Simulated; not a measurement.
Na started midway between two neighbours in zincblende InP, 65 atoms, charge +1

All numbers come from an electronic-structure code (PAW, plane waves, no spin–orbit coupling) at the single k point (¼, ¼, ¼) without its symmetry partners. The atoms were relaxed with PBEsol in a fixed cell; other functionals are single points on those atoms unless said otherwise. The valence top and gap of the host come from its small cell on a dense mesh, with the band extrema sought between the mesh points, lined up by the mean potential, PBEsol gap 0.57 eV, r²SCAN gap 1.11 eV. The charge correction uses an assumed dielectric constant of 12.5.

Cell: a = 11.756 Å, b = 11.756 Å, c = 11.756 Å, α = 90.00°, β = 90.00°, γ = 90.00°.

Nearest atoms after relaxation, from the placed atom (for vacancies from the middle of the vacant sites): P at 2.61 Å, P at 2.61 Å, P at 2.61 Å, P at 2.61 Å, In at 3.03 Å, In at 3.04 Å, In at 3.04 Å, In at 3.04 Å.

Chemical potentials μ are those of reference phases of the elements at zero temperature by the same functional (the usual solids, diamond for C, grey Sn, and the molecules H2, N2, O2, F2, Cl2, Br2 and S8).

```csv
functional,E(defect) − E(host) − Σ nμ + q·E_VBM (eV),monopole (eV),alignment (eV),formation energy at E_F = VBM (eV),moment (μB),"wall time, shared host"
PBEsol,-0.52,0.14,0.04,-0.34,0 (no spin),13 s on NVIDIA GB200 (relaxation)
r²SCAN,-0.66,0.14,0.04,-0.48,0 (no spin),4.7 s on NVIDIA GB200
```

Q: How does the monopole term follow by hand for this cubic cell?

A: q²·α·e²/(4πε₀)/(2εL) with the Madelung constant α = 2.837 and e²/4πε₀ = 14.40 eV·Å: 1 × 2.837 × 14.40 / (2 × 12.5 × 11.756) = 0.14 eV.

r²SCAN one-electron levels near the gap (the ten most localised at most), from the host's valence top, not corrected for the charge's images:

| level (eV) | spin | filling | atoms sharing it | element of the atom with most weight |
| --- | --- | --- | --- | --- |
| -0.15 | both | 2.00 | 47.5 | spread |
| -0.14 | both | 2.00 | 47.5 | spread |

All elements are taken at their own reference at once; growth conditions shift these energies, within the limits that competing phases set.

One k point and a cell of this size can leave errors of several tenths of an eV in such numbers.
